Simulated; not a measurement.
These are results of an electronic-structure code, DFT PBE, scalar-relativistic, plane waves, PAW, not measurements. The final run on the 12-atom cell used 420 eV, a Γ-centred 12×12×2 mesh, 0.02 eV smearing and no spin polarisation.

Formation energies are uncorrected and count from the elements' standard states at the same level.

Question: Find a candidate trigonal narrow-gap semiconductor that holds In and 2 more elements, with a gap near 0.4 eV, a formation energy near −0.13 eV/atom and a density near 4.60 g/cm³, in a cell of 12 atoms. Its symmetry should be P3m1 (No. 156).

Answer: Al₂InSb₃, space group P3m1 (No. 156). Al on its first site has 4 Sb at 2.71–2.73 Å; Al on its second site is surrounded by 4 Sb at 2.70–2.72 Å; In on its first site is surrounded by 4 Sb at 2.81–2.87 Å; Sb on its first site has 3 Al at 2.73 Å and 1 In at 2.87 Å; 8 more sites not described.

Space group P3m1 (No. 156). a = 4.481 Å, b = 4.481 Å, c = 22.174 Å, α = 90.00°, β = 90.00°, γ = 120.00°
```
atom  site  symmetry       x       y       z
  Al    1a       3m.  0.0000  0.0000  0.5001
  Al    1c       3m.  0.6667  0.3333  0.9997
  Al    1c       3m.  0.6667  0.3333  0.3384
  Al    1c       3m.  0.6667  0.3333  0.6614
  In    1a       3m.  0.0000  0.0000  0.1704
  In    1a       3m.  0.0000  0.0000  0.8319
  Sb    1a       3m.  0.0000  0.0000  0.2996
  Sb    1a       3m.  0.0000  0.0000  0.6223
  Sb    1a       3m.  0.0000  0.0000  0.9612
  Sb    1c       3m.  0.6667  0.3333  0.1214
  Sb    1c       3m.  0.6667  0.3333  0.4607
  Sb    1c       3m.  0.6667  0.3333  0.7830
```

| Property | Result |
| --- | --- |
| Volume per atom | 32.13 Å³ |
| Density | 4.60 g/cm³ |
| Energy over the elements | −0.133 eV/atom |
| Gap on the 12×12×2 mesh of the 12-atom cell | 0.42 eV |

The cell was found from a structure generator's guess, not taken from experiment. Other answers may fit too; this one was computed.

Spin–orbit coupling, which can matter for Sb, is left out. Kohn–Sham gaps at this level usually fall short of measured ones. The missing spin–orbit coupling can work the other way here. Symmetry constrained the relaxation, so the result can be a saddle point. Another cell of Al2InSb3 relaxed alike, in I-4m2, lies 15 meV/atom lower, so this cell isn't the stable form at this level.

Wall times, where recorded: PBE single point (12 atoms), 23 s; PBE cell relaxation (3 runs, 6 to 12 atoms), 3.3 to 13 min each. They ran on one thread of Intel Xeon at 2.5 GHz (Skylake/Cascade Lake). Launch command: `dft run input.yaml --threads 1 --pin off --max-ram 2560MiB --backend cpu --events-out ev --progress --plain --runs-dir out`. This isn't a like-for-like benchmark. The hosts were shared with other jobs. The program was a development build.
